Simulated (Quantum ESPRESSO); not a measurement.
TiS:

```
CELL_PARAMETERS angstrom
4.35388 0.00000 0.00000
0.00000 4.35388 0.00000
0.00000 0.00000 5.42059
ATOMIC_POSITIONS crystal
Ti 0.00000 0.50000 0.00000
Ti 0.50000 0.00000 0.50000
S 0.00000 0.00000 0.25000
S 0.00000 0.00000 0.75000
```

The cell comes from a database or a generator and needn't be the stable form of this composition.

Base run:

* Program: Quantum ESPRESSO 7.5
* Functional: PW91
* Potentials or basis: PseudoDojo 0.4.1 SR LDA standard
* Cutoff: 1143 eV
* Density cutoff: 4572 eV
* k mesh: 5 × 5 × 4
* Occupations: gaussian, width 0.05 eV
* Spin: collinear spin, antiferromagnetic start
* Starting moments: [2.0, -2.0, 0.0, 0.0] μB
* Hubbard terms: Ti d U = 7 eV

Its results: band gap on the k mesh none (metal or under the smearing width); pressure 2.9 GPa; net moment 0.00 μB per cell; site moments Ti +1.87, -1.87; S +0.00 μB.

Task: The run is repeated on the same cell with these changes: functional from PW91 to RPBE. What comes out?

Result: Band gap on the k mesh none (metal or under the smearing width); pressure 4.6 GPa; net moment 0.01 μB per cell; site moments Ti +1.87, -1.87; S +0.01 μB.

RPBE binds less tightly than PW91, so the same cell stands under more pressure.

Caveats: the potentials were made for another functional, which shifts forces and pressure.

Wall times with 4 atoms in the input: PW91+U single point, 2.7 min; RPBE+U single point, 2.7 min. They ran on 2 MPI ranks of Arm Neoverse V2. Launch command: `OMP_NUM_THREADS=1 mpirun -n 2 pw.x -nk 2 -in pw.in > pw.out`. The times give a sense of scale, and aren't a controlled comparison. The hosts were shared with other jobs, which can slow a run.
